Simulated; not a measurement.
Level of theory: DFT PBE, scalar-relativistic, plane waves, PAW. All cells share a 420 eV cutoff and Γ-centred k meshes spaced at most about 0.3 Å⁻¹ (about 0.25 or finer for metals, 2π included). No spin polarisation.

The zero of energy is the elements' standard structures at the same level; no fitted shifts are applied. The references include black phosphorus.

All energies are static (0 K, no zero-point motion). Larger cells and other orderings weren't all tried, so the list isn't exhaustive. Kohn–Sham gaps at this level usually fall short of measured ones. The reference form of P is held partly by dispersion forces, which this level lacks.

A search for RbP3 gave 5 distinct relaxed structures. Coordination counts P atoms around Rb (those within 1.25 times the shortest such distance or 1.15 times the sum of covalent radii). Cells relaxed within their symmetry can be saddle points.

**Question.** What is the best candidate for RbP3?

**Answer.** The one with space group R-3m (No. 166), reached from: GeP3 type (R-3m). It has a = 8.266 Å, c = 15.451 Å, 38.1 Å³/atom, a gap of 0.93 eV on the mesh. Rb is surrounded by 6 P at 3.61–3.64 Å and 6 P at 4.23 Å; P is surrounded by 2 P at 2.18 Å, 2 P at 2.97 Å and 2 Rb at 3.61–3.64 Å. Its energy over the elements is −0.096 eV/atom. A negative formation energy is needed for stability but isn't enough: competing phases decide. An observed structure of this formula, if there is one, may be missing.

Space group R-3m:H (No. 166). a = 8.266 Å, b = 8.266 Å, c = 15.451 Å, α = 90.00°, β = 90.00°, γ = 120.00°
| atom | site | symmetry | x | y | z |
| --- | --- | --- | --- | --- | --- |
| Rb | 6c | 3m | 0.3333 | 0.6667 | 0.9163 |
| P | 18h | .m | 0.5469 | 0.4531 | 0.2896 |

**Question.** How much higher is the Pm-3n structure with 21.8 Å³/atom and coordination Rb 12 (reached from: Zr3Hg type (Pm-3n))?

**Answer.** 1.15 eV/atom. It has the A15 type. It has no gap on its mesh.

**Question.** How much higher is the P6/mmm structure with 34.7 Å³/atom and coordination Rb 8 (reached from: anti-Li3N type (P6/mmm))?

**Answer.** 1.95 eV/atom. It has the anti-Li3N type. It has no gap on its mesh.
